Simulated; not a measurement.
In4P3N as one 8-atom ordering (P-4m2) on the zincblende lattice was put through the program (plane waves). The geometry is the r2SCAN minimum.

The cell given to it:
```xyz
8
Lattice="4.0343 0.0000 0.0000 0.0000 4.0343 0.0000 0.0000 0.0000 11.2186" Properties=species:S:1:pos:R:3 pbc="T T T"
N     0.0000    0.0000    0.0000
In    0.0000    2.0172   10.1767
P     2.0172    2.0172    8.6576
In    2.0172    0.0000    7.1397
P     0.0000    0.0000    5.6093
In    0.0000    2.0172    4.0789
P     2.0172    2.0172    2.5610
In    2.0172    0.0000    1.0419
```

The output, standing remarks left out:
```
scf.n_extra_bands = 6 over 36 filled bands (N_el = 72.0): the run solves 42 bands
Pseudopotential: N, paw, valence charge 5, recommended cutoff 420 eV
Pseudopotential: In, paw, valence charge 13, recommended cutoff 420 eV
Pseudopotential: P, paw, valence charge 5, recommended cutoff 420 eV
Crystal: 8 atoms, lattice volume = 182.591 Å³
Basis set: ecut = 420 eV, 3581 PW (Γ)
Symmetry: 8 space group operations
Space group: P-4m2 (ITA 115)
k-points: 12 of 32
preconditioner: auto → none  [insulator: Δε(μ)=0.479 eV  σ=0.020 eV  ℏωp=23.3 eV]
Exchange kernel: α = 0.2500, screened, ω = 0.2079 Å⁻¹, Wigner–Seitz truncation, v(0) = 1039.1882 eV·Å³, q-mesh 4×4×2
hybrid outer 1: dexx = +3.709e-2 eV, tail = 5.76e-5 eV
hybrid outer 2: dexx = +1.187e-6 eV, tail = 1.37e-8 eV, Δε = 3.71e-3 eV, ΔF = 2.73e-3 eV/Å
Free energy (F): -25059.949244 eV
Fermi energy:    7.315364 eV
--- Forces (eV/Å), atoms counted from 1 ---
  atom   1  N       0.00000      0.00000      0.00000
  atom   2  In      0.00000      0.00000    -0.01148
  atom   3  P       0.00000      0.00000      0.01308
  atom   4  In      0.00000      0.00000    -0.00529
  atom   5  P       0.00000      0.00000      0.00000
  atom   6  In      0.00000      0.00000      0.00529
  atom   7  P       0.00000      0.00000    -0.01308
  atom   8  In      0.00000      0.00000      0.01148
--- Stress (GPa, compression-positive) ---
       -0.244501       0.000000       0.000000
        0.000000      -0.244501       0.000000
        0.000000       0.000000      -0.561242
  P = ⅓ Tr σ = -0.3501 GPa (-3.501 kbar)
--- Band table (eV; the first three rows and the last of 12) ---
  k-point 0: bands = […, 5.3123, 5.8248, 5.8248, 6.8236, 7.0179, 7.0179, 7.5990, 9.8833, 10.4054, 10.5428, …]
  k-point 1: bands = […, 5.0600, 5.6762, 6.2817, 6.2817, 6.7573, 6.7573, 8.8426, 9.8053, 10.1390, 10.3457, …]
  k-point 2: bands = […, 5.2212, 5.5853, 5.6905, 5.9278, 6.0400, 6.8211, 9.1157, 10.2415, 10.6220, 10.7280, …]
  k-point 11: bands = […, 4.0532, 4.1365, 4.2292, 4.2292, 4.2526, 4.2925, 10.2368, 10.4173, 10.5505, 10.7232, …]
```

bands.tsv, columns around the gap (it counts bands from 0):
```tsv
# k_distance	band_31	band_32	band_33	band_34	band_35	band_36	band_37	band_38	band_39
# fermi_ev = 7.315367
# [0, 0, 0] at k_distance = 0.000000
# [0, 0.5, 0] at k_distance = 0.778716
# [0.5, 0.5, 0] at k_distance = 1.557432
# [0, 0, 0.5] at k_distance = 2.693748
# [0, 0.5, 0.5] at k_distance = 3.472464
# [0.5, 0.5, 0.5] at k_distance = 4.251180
# levels_relative_to = fermi_ev
0.000	-1.491	-1.491	-0.492	-0.297	-0.297	0.284	2.568	3.090	3.227
0.779	-1.434	-1.354	-1.144	-1.079	-1.036	1.169	2.662	3.712	4.163
1.557	-3.358	-2.851	-2.779	-2.779	-2.726	1.963	2.313	3.090	3.090
2.694	-1.639	-1.034	-1.034	-0.558	-0.558	1.527	2.490	2.824	3.030
3.472	-2.269	-2.027	-1.125	-1.080	-1.056	1.870	2.860	2.944	3.819
4.251	-3.179	-3.086	-3.086	-3.063	-3.023	2.921	3.102	3.235	3.408
```
In order the rows are Γ, X, M, Z, R, A.

Problem. Write the input file that gave this output.

Solution.
```yaml
crystal:
  # lattice and atoms as above
kpoints:
  mp_grid: { grid: [4, 4, 2] }
  band_path:
    path:
      - [0.0, 0.0, 0.0]
      - [0.0, 0.5, 0.0]
      - [0.5, 0.5, 0.0]
      - [0.0, 0.0, 0.5]
      - [0.0, 0.5, 0.5]
      - [0.5, 0.5, 0.5]
    npoints: 1
hamiltonian:
  xc: hse06
scf:
  occupations: { method: fermi_dirac, width: 0.02 }
  n_extra_bands: 6
output:
  forces: true
  stress: true
  eigenvalues: true
```
The exchange loop shows exact exchange. A single point prints forces and stress when the output block asks for them. The lines shown narrow the functional down without fixing it; this is the one that was run. Keys that aren't typed take their defaults; thresholds and the kind of smearing can't be read off these lines.

Command: `dft run input.yaml --threads 4 --pin off --max-ram 6451MiB --backend cpu --events-out ev --progress --plain --runs-dir out`. Wall time 110 s on 4 threads of Arm Neoverse V1, on a shared host, load about 0.5 per core; peak host memory 2.6 GiB.

Note: simulated data, non-magnetic, for a generated structure that need not be the stable one.

Spin-orbit coupling is left out.

The stress of a hybrid is loosely converged in these runs.

The meshes of the hybrids are coarse, so their gaps aren't converged to the digits shown.
